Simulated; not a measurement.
Consider a crystal of AlB2Sb3 in space group P6/mmm (No. 191), with Al on 1a; B on 2d; Sb on 3f.

These are results of DFT PBE, scalar-relativistic, plane waves, PAW, not measurements. Cutoff 420 eV, Γ-centred mesh, Gaussian smearing, no spin polarisation.

Formation energies are uncorrected and refer to the elements' standard structures at the same level.

Question: Give the relaxed lattice parameters and positions.

Answer:

Space group P6/mmm (No. 191). a = 6.557 Å, b = 6.557 Å, c = 3.281 Å, α = 90.00°, β = 90.00°, γ = 120.00°
```csv
atom,site,symmetry,x,y,z
Al,1a,6/mmm,0.0000,0.0000,0.0000
B,2d,-6m2,0.3333,0.6667,0.5000
Sb,3f,mmm,0.5000,0.0000,0.0000
```

Al has 6 Sb at 3.28 Å and 2 Al at 3.28 Å; B is surrounded by 6 Sb at 2.50 Å; Sb has 4 B at 2.50 Å, 2 Al at 3.28 Å and 6 Sb at 3.28 Å. Another local minimum with the same sites may exist.

Question: Where does its energy lie, and is it a metal?

Answer: The formation energy is +0.95 eV/atom and the gap on the 6×6×12 mesh of the 6-atom cell is 0 eV (a metal). A positive value: parting into the elements would lower its energy.

The last run used Gaussian smearing of 0.10 eV. Spin–orbit coupling, which can matter for Sb, is left out. Symmetry constrained the relaxation, so the result can be a saddle point. Another cell of AlB2Sb3 relaxed alike, in Cmmm, lies 0.45 eV/atom lower, so this cell isn't the stable form at this level.

Wall times with 6 atoms in the input, where recorded: PBE single point, 5.3 s; PBE cell relaxation (4 runs), 19 s to 5 min each. They ran on one thread of Arm Neoverse V2. Launch command: `dft run input.yaml --threads 1 --pin off --max-ram 2560MiB --backend cpu --events-out ev --progress --plain --runs-dir out`. The times give a sense of scale, and aren't a controlled comparison. The hosts were shared with other jobs. The program was a development build.
